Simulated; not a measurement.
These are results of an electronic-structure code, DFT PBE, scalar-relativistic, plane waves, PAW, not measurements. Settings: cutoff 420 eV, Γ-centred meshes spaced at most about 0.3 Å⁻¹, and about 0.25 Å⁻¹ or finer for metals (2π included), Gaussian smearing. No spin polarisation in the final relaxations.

These are static total energies at zero pressure.

Two forms of AlPt₂ were relaxed alike.

A. Space group Fd-3m (No. 227), cubic, a = 7.441 Å. Around Al lie 12 Pt at 3.08 Å and 4 Al at 3.22 Å; around Pt lie 6 Pt at 2.63 Å and 6 Al at 3.08 Å.

B. Space group Fm-3m (No. 225), cubic, a = 5.824 Å. Al is surrounded by 8 Pt at 2.52 Å; around Pt lie 4 Al at 2.52 Å and 6 Pt at 2.91 Å.

Task: Which is lower in energy, and by how much?

Result: B is lower, by 0.61 eV/atom. A has the cubic Laves (C15) type, space group Fd-3m (No. 227), 17.2 Å³/atom and no gap on its mesh; B has the fluorite type, space group Fm-3m (No. 225), 16.5 Å³/atom and no gap. Counting all near atoms (those within 1.25 times the shortest distance at each site; a plus sign parts nearer from farther groups), A has Al 16, Pt 6+6 and B has Al 8, Pt 4+6. The denser one is the lower, and pressure would at first widen the difference. Both come from invented guesses.

Spin–orbit coupling, which can matter for Pt, is left out. Cells relaxed within their symmetry can be saddle points.

Time and hardware: of two of the runs behind this (PBE cell relaxation; inputs of 3 to 6 atoms), the shorter took 17 s of wall time and the longer 38 s, on one thread of Arm Neoverse V2. Launch command: `dft run input.yaml --threads 1 --pin off --max-ram 2560MiB --backend cpu --events-out ev --progress --plain --runs-dir out`. The hosts were shared with other jobs. The program was a development build.
